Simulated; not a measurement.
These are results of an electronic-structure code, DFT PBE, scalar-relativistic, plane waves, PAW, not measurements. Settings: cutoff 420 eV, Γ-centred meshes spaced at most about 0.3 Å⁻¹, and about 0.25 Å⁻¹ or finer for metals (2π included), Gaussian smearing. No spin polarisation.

Temperature and zero-point effects are left out.

Question: Which of these relaxed structures of Ga2TeS5 is the lowest in energy?
A.

```cif
data_structure
_symmetry_space_group_name_H-M 'P3m1'
_symmetry_Int_Tables_number 156
_cell_length_a 3.7135
_cell_length_b 3.7135
_cell_length_c 16.7978
_cell_angle_alpha 90.000
_cell_angle_beta 90.000
_cell_angle_gamma 120.000
_cell_volume 200.61
loop_
_atom_site_label
_atom_site_type_symbol
_atom_site_symmetry_multiplicity
_atom_site_Wyckoff_symbol
_atom_site_fract_x
_atom_site_fract_y
_atom_site_fract_z
_atom_site_occupancy
Ga1 Ga 1 b 0.33333 0.66667 0.30086 1
Ga2 Ga 1 c 0.66667 0.33333 0.07769 1
Te1 Te 1 b 0.33333 0.66667 0.68856 1
S1 S 1 c 0.66667 0.33333 0.36109 1
S2 S 1 b 0.33333 0.66667 0.16826 1
S3 S 1 a 0.00000 0.00000 0.01094 1
S4 S 1 a 0.00000 0.00000 0.59333 1
S5 S 1 c 0.66667 0.33333 0.78326 1
```

B.

```cif
data_structure
_symmetry_space_group_name_H-M 'I4'
_symmetry_Int_Tables_number 79
_cell_length_a 8.2419
_cell_length_b 8.2419
_cell_length_c 6.2283
_cell_angle_alpha 90.000
_cell_angle_beta 90.000
_cell_angle_gamma 90.000
_cell_volume 423.08
loop_
_atom_site_label
_atom_site_type_symbol
_atom_site_symmetry_multiplicity
_atom_site_Wyckoff_symbol
_atom_site_fract_x
_atom_site_fract_y
_atom_site_fract_z
_atom_site_occupancy
Ga1 Ga 4 b 0.00000 0.50000 0.24572 1
Te1 Te 2 a 0.00000 0.00000 0.03362 1
S1 S 8 c 0.11129 0.32380 0.99613 1
S2 S 2 a 0.00000 0.00000 0.39043 1
```

C.

```cif
data_structure
_symmetry_space_group_name_H-M 'I4/m'
_symmetry_Int_Tables_number 87
_cell_length_a 8.0916
_cell_length_b 8.0916
_cell_length_c 5.7286
_cell_angle_alpha 90.000
_cell_angle_beta 90.000
_cell_angle_gamma 90.000
_cell_volume 375.07
loop_
_atom_site_label
_atom_site_type_symbol
_atom_site_symmetry_multiplicity
_atom_site_Wyckoff_symbol
_atom_site_fract_x
_atom_site_fract_y
_atom_site_fract_z
_atom_site_occupancy
Ga1 Ga 4 d 0.00000 0.50000 0.25000 1
Te1 Te 2 a 0.00000 0.00000 0.00000 1
S1 S 8 h 0.18369 0.37297 0.50000 1
S2 S 2 b 0.00000 0.00000 0.50000 1
```

Answer: A. The next of these, B, lies 15 meV/atom higher. Forms: A P3m1; B I4; C I4/m. Counting S atoms around Ga and Te (those within 1.25 times the shortest such distance or 1.15 times the sum of covalent radii, 1.27 where that leaves under three; a plus sign parts nearer from farther groups; a slash parts the counts of unlike sites): A has Ga 4/6, Te 6; B has Ga 4, Te 1+4; C has Ga 4, Te 6. All come from invented guesses.

For metals, differences of a few meV/atom aren't resolved. Weakly bound directions are ill-defined at this level, which has no dispersion term (P3m1), and this can change margins and order among such cells. These runs have no spin–orbit coupling, which can matter for Te. Cells relaxed within their symmetry can be saddle points. Some candidate types were left out of the draw beforehand, so a known form may be missing.
